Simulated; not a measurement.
# TiO (rocksalt): response to moved atoms and strain

Aim: move atoms of TiO (rocksalt) or strain its cell, and read the forces, the stress and the rise in energy. The cell was built by placing the elements on the sites of a structure type; the runs don't test whether it is the stable form.

Method: DFT PBEsol, scalar-relativistic, plane waves, PAW.

## 1. The system as given

It takes space group Fm-3m (No. 225, cubic). The conventional cell has a = 4.224 Å, b = 4.224 Å, c = 4.224 Å, α = 90.00°, β = 90.00°, γ = 90.00°. Around Ti (site symmetry m-3m) lie 6 O at 2.11 Å. O (site symmetry m-3m) has 6 Ti at 2.11 Å as nearest neighbours.

Structure file:

```cif
data_structure
_symmetry_space_group_name_H-M 'P 1'
_symmetry_Int_Tables_number 1
_cell_length_a 2.9867
_cell_length_b 2.9867
_cell_length_c 2.9867
_cell_angle_alpha 60.000
_cell_angle_beta 60.000
_cell_angle_gamma 60.000
_cell_volume 18.84
loop_
_atom_site_label
_atom_site_type_symbol
_atom_site_fract_x
_atom_site_fract_y
_atom_site_fract_z
_atom_site_occupancy
Ti1 Ti 0.50000 0.50000 0.50000 1
O1 O 0.00000 0.00000 0.00000 1
```

This cell comes from an earlier session at PBEsol: 9.420 Å³/atom at -0.01 GPa, on a 12×12×12 mesh.

The changes: atom 1 (Ti) moved 0.08 Å along z; strain e4 = +0.02, atoms carried along.

## 2. Atom 1 (Ti) moved 0.08 Å along z

File input.yaml:

```yaml
crystal:
  lattice:
    - [0.0, 2.1119464077, 2.1119464077]
    - [2.1119464077, 0.0, 2.1119464077]
    - [2.1119464077, 2.1119464077, 0.0]
  atoms:
    - { symbol: Ti, position: [0.5189398745, 0.5189398745, 0.4810601255], spin: 0.05 }
    - { symbol: O, position: [0.0, 0.0, 0.0] }
basis:
  ecutwfc: 420
  ecutrho_ratio: 4
kpoints:
  mp_grid: { grid: [12, 12, 12] }
hamiltonian:
  xc: pbesol
scf:
  occupations: { method: gaussian, width: 0.05 }
  lower_state_search: "off"
output:
  forces: true
  stress: true
  eigenvalues: true
  populations: true
magnetization:
  spin_polarized: true
checkpoint:
  read: start.run
  write: ck
  compress: false
  write_wavefunctions: false
  write_every: 100000
```

start.run holds the converged state of the cell before the atoms were moved.

The log of the run, cut to the lines that bear on the results:

```text
Warning: checkpoint.read: the run can stay near the saved state's solution: 1 site(s) moved relative to the saved geometry (max |Δs| = 1.894e-2 fractional); the SCF starts from the saved state under `checkpoint.density_extrapolation: transplant`, in force with no word given. A run without [...]
Warning: RAYON_NUM_THREADS=4 ignored (pool sized by the plan → 4); use --threads N
[...]
Pseudopotentials: kind: paw
Pseudopotential: Ti, paw, valence charge 12, recommended cutoff 420 eV (normal), Ti.paw
Pseudopotential: O, paw, valence charge 6, recommended cutoff 420 eV (normal), O.paw
Functional definition: PBEsol
[...]
Crystal: 2 atoms, lattice volume = 18.840 Å³
Basis set: ecut = 420 eV, 339 PW (Γ), exchange–correlation on 40×40×40 points (8 copies of the dense FFT grid, shifted against one another)
Bands: 14, of which v1, the nominal top of the filled ones, is band 9 counted from 1 (8 counted from 0)
Symmetry: 8 space group operations
Space group: I4mm (ITA 107), of the structure as read, at distance tolerance 2.7e-5 Å
Magnetic group: BNS 107.227 (UNI 887), of the structure as read, at distance tolerance 2.7e-5 Å
k-points: 163 of 1728 (time reversal used)
[...]
Starting moments: Σ|m| = 0.05 μB on 1 of 2 sites; this step starts from the density that it was given
[...]
SCF iter   1: F=—  HF=-3037.056319 eV  |F-HF|=—  |Δ(HF+E_count)|=         —  Δρ=6.61e-3 (↑6.47e-3 ↓6.61e-3)  dr2=1.37e-2  dr2_m=3.64e-5  M=-0.000 μB ∫|m|=0.001 μB  β_m=0.30  ethr=7.53e-5  ⟨swp⟩=1.0  Hψ=27296  notcnv=0
[...]
SCF iter  10: F=-3037.053232 eV  HF=-3037.053232 eV  |F-HF|=2.73e-12  |Δ(HF+E_count)|=  3.59e-11  Δρ=2.20e-7 (↑2.20e-7 ↓1.83e-7)  dr2=4.49e-13  dr2_m=6.89e-12  M=-0.000 μB ∫|m|=0.000 μB  ethr=1.00e-12  ⟨swp⟩=1.0  Hψ=10439  notcnv=0
WARN: the starting moments were not kept: the SCF closed with an absolute magnetisation of 8.0e-6 μB, where they sum to 0.05 μB in size (1 site). That is at most 0.1 of that sum. Measured as dr2_m measures the in/out step, that magnetisation stands 3.1e-11 eV from none, at or under the [...]
SCF converged after 10 iterations
Magnetization: -0.0000 μB (9.0000 up, 9.0000 down)
Absolute magnetization: 0.0000 μB (∫|ρ↑−ρ↓|, with the PAW one-centre terms)
Spin contamination: 0.0000 ħ² per cell (⟨S²⟩ above its minimum at these occupations)
Per-site moments (μB) at R_I (Å): [(-5.117533810866728e-6, 0.8381778932483849), (-2.5414900091622295e-7, 0.8381778932483849)]
Free energy (F): -3037.053232 eV
[...]
E sigma→0 (E₀):  -3037.052209 eV
Entropy (-TS):   -0.002045 eV (-1.023 meV/atom)
Fermi energy:    18.112207 eV
[...]
--- Forces (eV/Å), atoms counted from 1 ---
  atom   1  Ti    -0.00000000     0.00000000    -0.62485406
  atom   2  O      0.00000000     0.00000000     0.62485437
[...]
--- Stress (GPa, compression-positive) ---
       -0.017559       0.000000       0.000000
        0.000000      -0.017559       0.000000
        0.000000       0.000000       2.919209
  P = ⅓ Tr σ = 0.9614 GPa (9.614 kbar)
--- Band table (eV; the first three rows and the last of 326) ---
  k-point 0 ↑: bands = ["-39.6764", "-15.8013", "-15.7942", "-15.7942", "-4.4039", "12.2519", "12.2692", "12.2692", "17.0247", "17.0868", "17.0868", "18.3636", "18.4709", "19.0948"]
[...]
--- Löwdin populations: 2 sites ---
  site symbol       q [e]    m [muB]
     0     Ti     11.2767    -0.0000
     1      O      6.6417    -0.0000
  spilling = 0.004533 (of n_electrons = 18.000000)
```

It took 2 s on 4 threads of an x86-64 CPU, shared host; peak memory 0.43 GiB.

This gives: volume 9.420 Å³/atom, pressure 0.96 GPa, no gap, no moment left.

Forces on the atoms, as numbers:

```
atom  x (eV/Å)  y (eV/Å)  z (eV/Å)
 Ti1     0.000     0.000    -0.625
  O2     0.000     0.000     0.625
```

## 3. Strain e4 = +0.02, atoms carried along

File input.yaml:

```yaml
crystal:
  lattice:
    - [0.0, 2.1330658718, 2.1330658718]
    - [2.1119464077, 0.0211194641, 2.1119464077]
    - [2.1119464077, 2.1119464077, 0.0211194641]
  atoms:
    - { symbol: Ti, position: [0.5, 0.5, 0.5], spin: 0.05 }
    - { symbol: O, position: [0.0, 0.0, 0.0] }
basis:
  ecutwfc: 420
  ecutrho_ratio: 4
kpoints:
  mp_grid: { grid: [12, 12, 12] }
hamiltonian:
  xc: pbesol
scf:
  occupations: { method: gaussian, width: 0.05 }
output:
  forces: true
  stress: true
  eigenvalues: true
  populations: true
magnetization:
  spin_polarized: true
```

The log of the run, cut to the lines that bear on the results:

```text
Warning: RAYON_NUM_THREADS=4 ignored (pool sized by the plan → 4); use --threads N
[...]
Pseudopotentials: kind: paw
Pseudopotential: Ti, paw, valence charge 12, recommended cutoff 420 eV (normal), Ti.paw
Pseudopotential: O, paw, valence charge 6, recommended cutoff 420 eV (normal), O.paw
Functional definition: PBEsol
[...]
Crystal: 2 atoms, lattice volume = 18.838 Å³
Basis set: ecut = 420 eV, 339 PW (Γ), exchange–correlation on 48×40×40 points (8 copies of the dense FFT grid, shifted against one another)
Bands: 14, of which v1, the nominal top of the filled ones, is band 9 counted from 1 (8 counted from 0)
Symmetry: 8 space group operations
Space group: Immm (ITA 71), of the structure as read, at distance tolerance 2.7e-5 Å
Magnetic group: BNS 71.533 (UNI 631), of the structure as read, at distance tolerance 2.7e-5 Å
k-points: 280 of 1728
[...]
Starting moments: Σ|m| = 0.05 μB on 1 of 2 sites
[...]
WARN: the starting moments were not kept: the SCF closed with an absolute magnetisation of 7.4e-7 μB, where they sum to 0.05 μB in size (1 site). That is at most 0.1 of that sum. Measured as dr2_m measures the in/out step, that magnetisation stands 2.7e-13 eV from none, at or under the [...]
Absolute magnetization: 0.0000 μB (∫|ρ↑−ρ↓|, with the PAW one-centre terms)
Spin contamination: 0.0000 ħ² per cell (⟨S²⟩ above its minimum at these occupations)
Per-site moments (μB) at R_I (Å): [(3.6874993975819783e-7, 0.87117789317625), (1.0505637818976669e-7, 0.87117789317625)]
Free energy (F): -3037.077566 eV
[...]
E sigma→0 (E₀):  -3037.076656 eV
Entropy (-TS):   -0.001820 eV (-0.910 meV/atom)
Fermi energy:    18.127484 eV
[...]
--- Forces (eV/Å), atoms counted from 1 ---
  atom   1  Ti    -0.00000000    -0.00000000    -0.00000000
  atom   2  O      0.00000000    -0.00000000    -0.00000000
[...]
--- Stress (GPa, compression-positive) ---
        0.162855       0.000000      -0.000000
        0.000000      -0.033531      -0.368557
       -0.000000      -0.368557      -0.033531
  P = ⅓ Tr σ = 0.0319 GPa (0.319 kbar)
--- Band table (eV; the first three rows and the last of 560) ---
  k-point 0 ↑: bands = ["-39.6862", "-15.8228", "-15.8026", "-15.7862", "-4.4014", "12.2806", "12.3268", "12.3765", "16.9073", "17.0055", "17.1285", "18.3572", "18.3586", "19.1230"]
[...]
--- Löwdin populations: 2 sites ---
  site symbol       q [e]    m [muB]
     0     Ti     11.2740     0.0000
     1      O      6.6449     0.0000
  spilling = 0.004504 (of n_electrons = 18.000000)
```

Wall time 2.2 s (4 threads of an x86-64 CPU, shared host); peak memory 0.47 GiB.

Read off: volume 9.419 Å³/atom, pressure 0.03 GPa, a metal on this mesh, no moment left.

## 4. The distortions side by side

| change | change of free energy (meV/atom) | largest force (eV/Å) | largest change of stress (GPa) |
| --- | --- | --- | --- |
| atom 1 (Ti) moved 0.08 Å along z | 12.42 | 0.625 | 2.93 |
| strain e4 = +0.02, atoms carried along | 0.26 | 0.000 | 0.37 |

Moving atom 1 by 0.08 Å meets a restoring force of 0.625 eV/Å along the move, a force constant of about 7.8 eV/Å². The strain e4 = +0.02 changes that stress component by -0.37 GPa (compression positive), a ratio of 18 GPa; that is a secant over a finite strain with the atoms carried along, not the elastic constant. No change lowers the energy by more than 0.5 meV/atom; other distortions weren't tried. A run loses the moments it was seeded with; other starts can end magnetic.
